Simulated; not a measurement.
Theory: DFT PBE, scalar-relativistic, plane waves, PAW. Settings: cutoff 420 eV, Γ-centred meshes spaced at most about 0.3 Å⁻¹, and about 0.25 Å⁻¹ or finer for metals (2π included), Gaussian smearing. No spin polarisation.

All energies are static (0 K, no zero-point motion).

Compare these two cells of MgCd2Se3, each relaxed at this level.

A.

```
CELL_PARAMETERS angstrom
-2.00393 2.00393 8.52047
2.00393 -2.00393 8.52047
2.00393 2.00393 -8.52047
ATOMIC_POSITIONS crystal
Mg 0.50000 0.50000 0.00000
Cd 0.83337 0.83337 0.00000
Cd 0.16663 0.16663 0.00000
Se 0.00000 0.00000 0.00000
Se 0.66373 0.66373 0.00000
Se 0.33627 0.33627 0.00000
```

B.

```
CELL_PARAMETERS angstrom
4.34360 0.00000 0.00000
-2.17180 3.76167 0.00000
0.00000 0.00000 21.16200
ATOMIC_POSITIONS crystal
Mg 0.00000 0.00000 0.16912
Mg 0.66667 0.33333 0.32839
Cd 0.00000 0.00000 0.49500
Cd 0.00000 0.00000 0.83538
Cd 0.66667 0.33333 0.66513
Cd 0.66667 0.33333 0.00593
Se 0.00000 0.00000 0.29189
Se 0.00000 0.00000 0.62193
Se 0.00000 0.00000 0.96242
Se 0.66667 0.33333 0.13287
Se 0.66667 0.33333 0.45151
Se 0.66667 0.33333 0.79216
```

Question: Which would you expect to be lower, and how large is the difference?

Answer: B is lower, by 115 meV/atom. A has Mg and Cd ordered on rock salt sites, space group I4/mmm (No. 139), 22.8 Å³/atom and no gap on its mesh; B has Mg and Cd ordered on wurtzite sites, space group P3m1 (No. 156), 28.8 Å³/atom and a gap of 0.91 eV. Counting Se atoms around Cd and Mg (those within 1.25 times the shortest such distance or 1.15 times the sum of covalent radii, 1.27 where that leaves under three), A has Mg 6, Cd 6 and B has Mg 4, Cd 4. The lower one is the more open, so pressure narrows the difference. Both come from invented guesses.

Kohn–Sham gaps at this level usually fall short of measured ones. The zero gap of I4/mmm may come from the functional, which often closes small gaps. Cells relaxed within their symmetry can be saddle points.
